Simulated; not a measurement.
An input:

```yaml
crystal:
  lattice:
    - [0.0, 5.3027061682, 5.3027061682]
    - [5.3027061682, 0.0, 5.3027061682]
    - [5.3027061682, 5.3027061682, 0.0]
  atoms:
    - { symbol: Cs, position: [0.125, 0.125, 0.125] }
    - { symbol: Cs, position: [0.875, 0.875, 0.875] }
hamiltonian:
  xc: r2scan
  pseudopotentials:
    kind: paw
    paw:
      Cs: "pseudopotentials/Cs.paw"
basis:
  ecutwfc: 500
  fft_grid_basis: typed
kpoints:
  mp_grid: { grid: [5, 5, 5], shift: [0, 0, 0] }
magnetization:
  spin_polarized: false
scf:
  occupations: { method: fermi_dirac, width: 0.1 }
relax:
  max_steps: 60
  f_tol: 0.01
  cell: {}
```

Terminal output

```
Engine: dft, x86_64-unknown-linux-gnu
Pseudopotentials: kind: paw
Pseudopotential: Cs, paw, valence charge 9, recommended cutoff 500 eV (meta_gga) 
Functional definition: r2SCAN
  parameter k0 = 0.174
  parameter k1 = 0.065
  parameter a1 = 4.9479
  exchange = r2scan_x(k0 = k0, k1 = k1, a1 = a1)
  correlation = r2scan_c
Crystal: 2 atoms, lattice volume = 298.210 Å³
Basis set: ecut = 500 eV, 7631 PW (Γ), exchange–correlation on 240×240×240 points (64 copies of the dense FFT grid, shifted against one another)
Bands: 13, of which v1, the nominal top of the filled ones, is band 9 counted from 1 (8 counted from 0)
Symmetry: 48 space group operations
Space group: Fd-3m (ITA 227), of the structure as read, at distance tolerance 6.7e-5 Å
k-points: 10 of 125
Non-local potential: Cs, projectors of the file, l = 0: 3, l = 1: 2, l = 2: 2, l = 3: 2
PAW form: soft (Blöchl's): semilocal exchange-correlation on the pseudo side does not see the compensation charge
PAW frozen core: Cs, regenerated for the run's functional (the file was generated under x = pbe(κ = 0.804, μ = 0.2195149727645171), c = pbe(β = 0.06672455060314922))
PAW one-centre angular grid: Cs, 302 points (default); XC on 160 Gauss nodes
Initial density: superposition of atomic densities (neutral atoms: chi_scale 0, normalization atom), corrected by the library's trained network
Initial wavefunctions: pseudopotential atomic-orbital guess
Functional: x = r2scan, c = r2scan; τ floored in thin density (d = 2e-4 eV/Å³)
SCF iter   1: F=—  HF=-11371.274908 eV  |F-HF|=—  |Δ(HF+E_count)|=         —  Δρ=2.59e-3  dr2=7.88e-2  dr2_τ=5.46e-4  ethr=1.77e-3  ⟨swp⟩=6.3  Hψ=858  notcnv=0
SCF iter   2: F=—  HF=-11371.267318 eV  |F-HF|=—  |Δ(HF+E_count)|=   7.59e-3  Δρ=1.08e-3  dr2=1.37e-2  dr2_τ=3.14e-4  ethr=4.38e-4  ⟨swp⟩=2.7  Hψ=342  notcnv=0
SCF iter   3: F=—  HF=-11371.271473 eV  |F-HF|=—  |Δ(HF+E_count)|=   4.16e-3  Δρ=5.03e-4  dr2=4.62e-3  dr2_τ=1.68e-5  ethr=7.61e-5  ⟨swp⟩=2.0  Hψ=246  notcnv=0
SCF iter   4: F=—  HF=-11371.277311 eV  |F-HF|=—  |Δ(HF+E_count)|=   5.84e-3  Δρ=1.57e-4  dr2=3.20e-4  dr2_τ=1.59e-6  ethr=2.57e-5  ⟨swp⟩=2.1  Hψ=243  notcnv=0
SCF iter   5: F=—  HF=-11371.279708 eV  |F-HF|=—  |Δ(HF+E_count)|=   2.40e-3  Δρ=7.83e-5  dr2=5.88e-5  dr2_τ=2.99e-7  ethr=1.78e-6  ⟨swp⟩=3.0  Hψ=240  notcnv=0
SCF iter   6: F=—  HF=-11371.280477 eV  |F-HF|=—  |Δ(HF+E_count)|=   7.69e-4  Δρ=2.43e-5  dr2=4.55e-6  dr2_τ=3.46e-8  ethr=3.27e-7  ⟨swp⟩=3.9  Hψ=257  notcnv=0
SCF iter   7: F=—  HF=-11371.280503 eV  |F-HF|=—  |Δ(HF+E_count)|=   2.66e-5  Δρ=8.95e-6  dr2=7.79e-7  dr2_τ=4.56e-9  ethr=2.53e-8  ⟨swp⟩=3.0  Hψ=242  notcnv=0
...
Initial wavefunctions: pseudopotential atomic-orbital guess (no wavefunctions were taken with the density)
iter 1 solved again at ethr=4.26e-7 eV; its pass at ethr=3.10e-3 eV (dr2=7.67e-5 eV) is discarded
SCF iter   1: F=—  HF=-11371.296089 eV  |F-HF|=—  |Δ(HF+E_count)|=         —  Δρ=7.38e-6  dr2=1.59e-8  dr2_τ=4.09e-8  ethr=4.26e-7  ⟨swp⟩=4.2  Hψ=1346  notcnv=0
eigensolver tolerance schedule: the retry pair's looser diagonalisation over-reported the residual by 4834.30 of it (diagonalisation noise at 1.98 of the residual, at the tolerance the schedule requests for it); recorded, not acted on — ethr = c·dr2/N_el stays at c = 1.0e-1
SCF iter   2: F=—  HF=-11371.296148 eV  |F-HF|=—  |Δ(HF+E_count)|=   5.93e-5  Δρ=3.20e-7  dr2=2.79e-10  dr2_τ=7.16e-11  ethr=8.81e-11  ⟨swp⟩=3.4  Hψ=341  notcnv=0
SCF iter   3: F=—  HF=-11371.296148 eV  |F-HF|=—  |Δ(HF+E_count)|=   2.69e-8  Δρ=8.06e-8  dr2=1.12e-10  dr2_τ=1.73e-12  ethr=1.00e-12  ⟨swp⟩=8.9  Hψ=724  notcnv=0
SCF iter   4: F=—  HF=-11371.296148 eV  |F-HF|=—  |Δ(HF+E_count)|=  9.28e-10  Δρ=4.70e-8  dr2=6.31e-11  dr2_τ=1.15e-13  ethr=1.00e-12  ⟨swp⟩=2.1  Hψ=225  notcnv=0
SCF iter   5: F=-11371.296148 eV  HF=-11371.296148 eV  |F-HF|=2.64e-10  |Δ(HF+E_count)|=  2.31e-10  Δρ=2.36e-8  dr2=6.62e-12  dr2_τ=1.23e-13  ethr=1.00e-12  ⟨swp⟩=5.3  Hψ=710  notcnv=0
SCF 6 converged in 5 iterations: F = -11371.296148 eV  dr2 = 6.62e-12
relax step   6: F+E_penalty+E_count = -11371.29614814 eV  Δ(F+E_penalty+E_count) = -9.489e-5 eV  max|allowed force component| = 1.561e-17 eV/Å  Δτ_max = 0.0000 Å  P = +0.000 GPa  Ω = 365.213 Å³  stress off target by 8.57e-5 GPa  SCF on the basis re-selected at this cell (its energy is not comparable with the rows above)  (5 SCF iters)
basis re-selected at this cell: Δ(F+E_penalty+E_count) = -9.489e-5 eV, ΔP = +0.000 GPa vs the last step (what re-selecting the basis moved, of the pressure what is left beyond the Pulay correction that the steps carried, after the strain that the cell walked since its last selection, with what the two solves' SCF thresholds leave and, on support functions, any second-order correction that the steps lacked; it is no measure of the basis error at this ecutwfc). This SCF's stress stands 8.57e-5 GPa from its target on what of the cell is left free (relax.cell.stress_tol is 5.00e-2 GPa) and its largest allowed force component is 1.56e-17 eV/Å (relax.f_tol is 1.00e-2 eV/Å): within both
SCF converged after 5 iterations
Free energy (F): -11371.296148 eV
Harris-Foulkes:  -11371.296148 eV  (|F-HF|=2.64e-10)
Internal energy: -11371.225478 eV  (E = F + TS)
E sigma→0 (E₀):  -11371.260813 eV
Entropy (-TS):   -0.070671 eV (-35.335 meV/atom)
Fermi energy:    0.798672 eV
--- Per-component energies (eV) ---
  E_band       = -229.432956
  E_kinetic    = 280.668420
  E_local      = -1026.190008  (includes V_loc(G=0)·N_el)
  E_nonlocal   = 58.653305
  E_hartree    = 376.761467
  E_xc         = -320.832938
  E_vxc        = -270.120899  (∫ρ·V_xc dr)
  E_paw        = -10186.654761  (= ΣΔE_a)
  E_vpaw       = -39.661239  (= ΣTr[D̂ρ^β])
  E_aug_tail   = -0.000000  (compensation charges beyond the density's cutoff)
  E_vtau       = 13.694466  (kinetic-family band-sum trace: ∫τ·v_τ [+ j·A + Jᵃ·Aᵃ] dr)
  E_ewald      = -553.730721
  E_core_change = 0.099758  (= ΣΔE_core)
  E_smearing   = -0.070671  (= −TS)
  E_closure    = 0.000000  (closes the sum)
  Σ components = -11371.296148   (vs F -11371.296148, Δ=0.00e0)
--- Forces (eV/Å), atoms counted from 1 ---
  atom   1  Cs    -0.00000000    -0.00000000    -0.00000000
  atom   2  Cs     0.00000000     0.00000000     0.00000000
  max |Σ_I F_I| component: 5.20e-18 eV/Å
--- Stress (GPa, compression-positive) ---
        0.000086      -0.000000      -0.000000
        0.000000       0.000086       0.000000
        0.000000      -0.000000       0.000086
  P = ⅓ Tr σ = 0.0001 GPa (0.001 kbar)
--- Relaxed structure (5 steps of the walk, 5 accepted, 1 SCFs on fresh bases) ---
  F+E_penalty+E_count = -11371.29614814 eV   max|allowed force component| = 1.561e-17 eV/Å   (the final SCF, on the basis selected at the relaxed cell)
  cell:  # Å, volume = 365.2134 Å³
    - [2.5523136492511085e-33, 5.673341131454877, 5.673341131454877]
    - [5.673341131454877, 9.060208395992473e-34, 5.673341131454877]
    - [5.673341131454877, 5.673341131454877, 1.767307895433132e-33]
  atoms:
    - { symbol: Cs, position: [0.125, 0.125, 0.125] }
    - { symbol: Cs, position: [0.8749999999999999, 0.8749999999999999, 0.8749999999999999] }
```

Launched by

```sh
dft run input.yaml --threads 1 --pin off --max-ram 3584MiB --backend cpu --events-out ev --progress --plain --runs-dir out
```

On 1 thread of Intel(R) Xeon(R) Platinum 8259CL CPU @ 2.50GHz (Skylake/Cascade Lake) (shared host) this took about 99 s of wall time and 99 s of CPU time.
